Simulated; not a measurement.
Level of theory: DFT PBE, scalar-relativistic, plane waves, PAW. Cutoff 420 eV, Γ-centred meshes of about 0.25 Å⁻¹ or finer for metals and 0.3 Å⁻¹ for insulators (2π included), Gaussian smearing. No spin polarisation.

These are static total energies at zero pressure.

Compare these two cells of TaMo2C3, each relaxed at this level.

1.

```cif
data_structure
_symmetry_space_group_name_H-M 'P6_3/mmc'
_symmetry_Int_Tables_number 194
_cell_length_a 3.0401
_cell_length_b 3.0401
_cell_length_c 15.9710
_cell_angle_alpha 90.000
_cell_angle_beta 90.000
_cell_angle_gamma 120.000
_cell_volume 127.83
loop_
_atom_site_label
_atom_site_type_symbol
_atom_site_symmetry_multiplicity
_atom_site_Wyckoff_symbol
_atom_site_fract_x
_atom_site_fract_y
_atom_site_fract_z
_atom_site_occupancy
Ta1 Ta 2 a 0.00000 0.00000 0.00000 1
Mo1 Mo 4 f 0.33333 0.66667 0.66272 1
C1 C 4 f 0.66667 0.33333 0.91682 1
C2 C 2 c 0.66667 0.33333 0.75000 1
```

2.

```cif
data_structure
_symmetry_space_group_name_H-M 'P-6m2'
_symmetry_Int_Tables_number 187
_cell_length_a 2.9563
_cell_length_b 2.9563
_cell_length_c 8.5469
_cell_angle_alpha 90.000
_cell_angle_beta 90.000
_cell_angle_gamma 120.000
_cell_volume 64.69
loop_
_atom_site_label
_atom_site_type_symbol
_atom_site_symmetry_multiplicity
_atom_site_Wyckoff_symbol
_atom_site_fract_x
_atom_site_fract_y
_atom_site_fract_z
_atom_site_occupancy
Ta1 Ta 1 a 0.00000 0.00000 0.00000 1
Mo1 Mo 2 g 0.00000 0.00000 0.33521 1
C1 C 2 h 0.33333 0.66667 0.17540 1
C2 C 1 d 0.33333 0.66667 0.50000 1
```

Problem. Which form is favoured at zero pressure, and by what margin per atom?

Solution. Cell 1 is lower, by 94 meV/atom. Cell 1 has space group P6_3/mmc (No. 194), 10.7 Å³/atom and no gap on its mesh; cell 2 has Ta and Mo ordered on tungsten carbide sites, space group P-6m2 (No. 187), 10.8 Å³/atom and no gap. Counting C atoms around Mo and Ta (those within 1.25 times the shortest such distance or 1.15 times the sum of covalent radii), cell 1 and cell 2 both have Ta 6, Mo 6. Both come from trial cells of a structure search.

Spin–orbit coupling, which can matter for Ta, is left out. Trial moments fell under 0.15 μB along the way in P6_3/mmc and P-6m2; another start might hold them. With atoms moved at random, cell 1 came back. Cell 2 had no clear such test and can be a saddle point.

Wall time of the runs, where recorded: PBE single point (2 runs, 6 to 12 atoms), 14 to 17 s each on one thread; PBE cell relaxation (2 runs, 6 to 12 atoms), 71 s to 2.3 min each on one thread; PBE phonon run, 4.3 min on 3 threads. They ran on Intel Xeon Platinum 8259CL (Skylake/Cascade Lake). Launch command of the longest: `dft run input.yaml --threads 3 --pin off --max-ram 7680MiB --backend cpu --events-out ev --progress --plain --runs-dir out`. The times give a sense of scale, and aren't a controlled comparison. The hosts were shared, and the program was a development build.
